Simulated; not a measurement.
The calculation used DFT PBE, scalar-relativistic, plane waves, PAW. All cells share a 420 eV cutoff and Γ-centred k meshes spaced at most about 0.3 Å⁻¹ (2π included). No spin polarisation.

These are static total energies at zero pressure.

Two forms of AlGaN2 were relaxed alike.

A.

```
Al Ga N
1.0
     5.49463    0.00000    0.00000
     0.00000    6.33993    0.00000
     0.00000    0.00000    5.14152
Al Ga N
4 4 8
Cartesian
  0.4513 0.7933 0.0037
  3.1986 2.3767 0.0037
  2.2960 3.9632 2.5745
  5.0433 5.5467 2.5745
  0.4665 3.9610 0.0055
  5.0281 2.3789 2.5763
  2.2808 0.7910 2.5763
  3.2139 5.5489 0.0055
  2.2599 0.8306 4.5568
  5.0671 5.5847 4.4831
  5.0072 2.3394 4.5568
  2.3198 3.9252 4.4831
  0.4874 4.0005 1.9861
  3.1748 2.4148 1.9123
  3.2347 5.5093 1.9861
  0.4275 0.7552 1.9123
```

B.

```
Al Ga N
1.0
     3.17326    0.00000    0.00000
    -1.58663    2.74812    0.00000
     0.00000    0.00000   10.27589
Al Ga N
2 2 4
Direct
  0.00000 0.00000 0.24650
  0.66667 0.33333 0.00358
  0.66667 0.33333 0.49724
  0.00000 0.00000 0.75402
  0.66667 0.33333 0.18938
  0.00000 0.00000 0.43224
  0.66667 0.33333 0.68978
  0.00000 0.00000 0.94727
```

Question: Which form is favoured at zero pressure, and by what margin per atom?

Answer: A is lower, by 5 meV/atom. A has Al and Ga ordered on wurtzite sites, space group Pna2_1 (No. 33), 11.2 Å³/atom and a gap of 2.86 eV on its mesh; B has Al and Ga ordered on wurtzite sites, space group P3m1 (No. 156), 11.2 Å³/atom and a gap of 2.58 eV. In A, Al is surrounded by 4 N at 1.90–1.91 Å; around Ga lie 4 N at 1.97–1.98 Å; N on its first site is surrounded by 2 Al at 1.90 Å and 2 Ga at 1.97–1.98 Å; 1 more site not described. In B, around Al on its first site lie 4 N at 1.91–1.92 Å; around Ga on its first site lie 4 N at 1.95–1.98 Å; around N on its first site lie 4 Al at 1.91–1.92 Å; 5 more sites not described. Both come from invented guesses.

Kohn–Sham gaps at this level usually fall short of measured ones. Cells relaxed within their symmetry can be saddle points.
